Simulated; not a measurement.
**Ti started on an O site next to O started in the widest void in rutile TiO2, 73 atoms, charge 0**

All numbers come from an electronic-structure code (PAW, plane waves, no spin–orbit coupling) at the single k point (¼, ¼, ¼) without its symmetry partners. The atoms were relaxed with PBEsol in a fixed cell; other functionals are single points on those atoms unless said otherwise. The valence top and gap of the host come from its small cell on a dense mesh, with the band extrema sought between the mesh points, lined up by the mean potential, PBEsol gap 1.87 eV, r²SCAN gap 2.24 eV.

Relaxed structure:

```
Ti O
1.0
     9.18283    0.00000    0.00000
     0.00000    9.18283    0.00000
     0.00000    0.00000    8.81661
Ti O
25 48
Direct
  0.00363 0.99753 0.00185
  0.00079 0.99953 0.33854
  0.00393 0.99787 0.67497
  0.00268 0.50970 0.00398
  0.00614 0.50810 0.34040
  0.00332 0.50999 0.67695
  0.50171 0.01062 0.00447
  0.51855 0.97525 0.33929
  0.50121 0.01094 0.67329
  0.50574 0.49670 0.00586
  0.48804 0.53243 0.33964
  0.50512 0.49684 0.67447
  0.23463 0.25183 0.16826
  0.23467 0.25212 0.51138
  0.25513 0.26104 0.84025
  0.25059 0.75679 0.17128
  0.25068 0.75723 0.50919
  0.26197 0.75284 0.84011
  0.77225 0.25530 0.16728
  0.77228 0.25588 0.51045
  0.75155 0.24646 0.83852
  0.75621 0.75052 0.16961
  0.75611 0.75073 0.50737
  0.74495 0.75454 0.83857
  0.50340 0.25388 0.33924
  0.15732 0.15140 0.00152
  0.15991 0.14862 0.34018
  0.15802 0.15084 0.67733
  0.15782 0.65664 0.00429
  0.16039 0.65177 0.33896
  0.15853 0.65582 0.67412
  0.66052 0.15351 0.00936
  0.67682 0.13735 0.33906
  0.66037 0.15399 0.66870
  0.66034 0.64654 0.00664
  0.65650 0.65508 0.33921
  0.65963 0.64715 0.67188
  0.34642 0.35364 0.00997
  0.32984 0.37029 0.33965
  0.34610 0.35410 0.66943
  0.34713 0.86036 0.00686
  0.35006 0.85269 0.33955
  0.34641 0.86105 0.67209
  0.84870 0.35682 0.00135
  0.84676 0.35898 0.33847
  0.84935 0.35625 0.67726
  0.84816 0.85182 0.00453
  0.84642 0.85579 0.33983
  0.84883 0.85103 0.67434
  0.09274 0.40168 0.16994
  0.09177 0.40116 0.50815
  0.10055 0.40757 0.83941
  0.09784 0.90216 0.17415
  0.09713 0.90140 0.50483
  0.09961 0.90218 0.83937
  0.58795 0.38987 0.18380
  0.59870 0.39899 0.83933
  0.59865 0.89664 0.16326
  0.59991 0.89781 0.51600
  0.59714 0.90580 0.83925
  0.41823 0.11653 0.18427
  0.41882 0.11780 0.49486
  0.40796 0.10847 0.83952
  0.40674 0.60999 0.16275
  0.40810 0.61097 0.51557
  0.40955 0.60178 0.83945
  0.91484 0.10627 0.17049
  0.91386 0.10590 0.50876
  0.90626 0.10012 0.83934
  0.90961 0.60628 0.17385
  0.90875 0.60533 0.50456
  0.90715 0.60548 0.83923
  0.58841 0.39115 0.49438
```

Chemical potentials μ are those of reference phases of the elements at zero temperature by the same functional (the usual solids, diamond for C, grey Sn, and the molecules H2, N2, O2, F2, Cl2, Br2 and S8).

```
functional  E(defect) − E(host) − Σ nμ + q·E_VBM (eV)  monopole (eV)  alignment (eV)  formation energy at E_F = VBM (eV)  moment (μB)            wall time, shared host
    PBEsol                                      -1.66           0.00            0.00                               -1.66  0 (no spin)  55 s on NVIDIA H100 (relaxation)
```

(1) Estimate the formation energy and moment that r²SCAN gives on these atoms.

r²SCAN one-electron levels near the gap (the ten most localised at most), from the host's valence top:

```tsv
level (eV)	spin	filling	atoms sharing it	element of the atom with most weight
-0.15	both	2.00	42.9	spread
2.20	both	2.00	12.3	Ti
```

The runs had no spin polarisation though PBEsol leaves holes or close levels at the Fermi level; a state of higher spin may be lower.

All elements are taken at their own reference at once; growth conditions shift these energies, within the limits that competing phases set.

One k point and a cell of this size can leave errors of several tenths of an eV in such numbers.

## Answers

(1) -1.20 eV at E_F = VBM, moment 0 (no spin).
